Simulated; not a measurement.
A crystal relaxed with r2SCAN has space group I-42d (No. 122) and a = 5.892 Å, c = 11.348 Å.

```csv
atom,site,x,y,z
Xx,4a,0.0000,0.0000,0.0000
S,8d,0.2617,0.2500,0.1250
In,4b,0.5000,0.5000,0.0000
```

r2SCAN gives a direct gap of 0.82 eV at Γ. The HSE06 gap is direct at Γ: 1.47 eV. With PBE the gap is 0.42 eV and direct, at Γ. Meshes: r2SCAN 6×6×6, HSE06 4×4×4, PBE 6×6×6.

Task: Which element is Xx?
A. Au
B. Cu
C. Li
D. Ag

Result: D. Xx is Ag: AgInS2 as one 8-atom ordering (I-42d) on the zincblende lattice. Ag has 4 S at 2.56 Å; S has 2 In at 2.48 Å and 2 Ag at 2.56 Å; In has 4 S at 2.48 Å.

Note: simulated data, non-magnetic, for a generated structure that need not be the stable one.

Spin-orbit coupling is left out, which matters wherever the heavy atoms make up the band edges.

Timing: 5 timed runs behind this (inputs of 8 atoms) took 57 s to 3.3 min of wall time each (median 2.8 min), on one thread of AMD EPYC 7R13 (Zen 3), plus one NVIDIA H100 GPU for one of the runs. The hosts were shared with other jobs. The program was a development build.
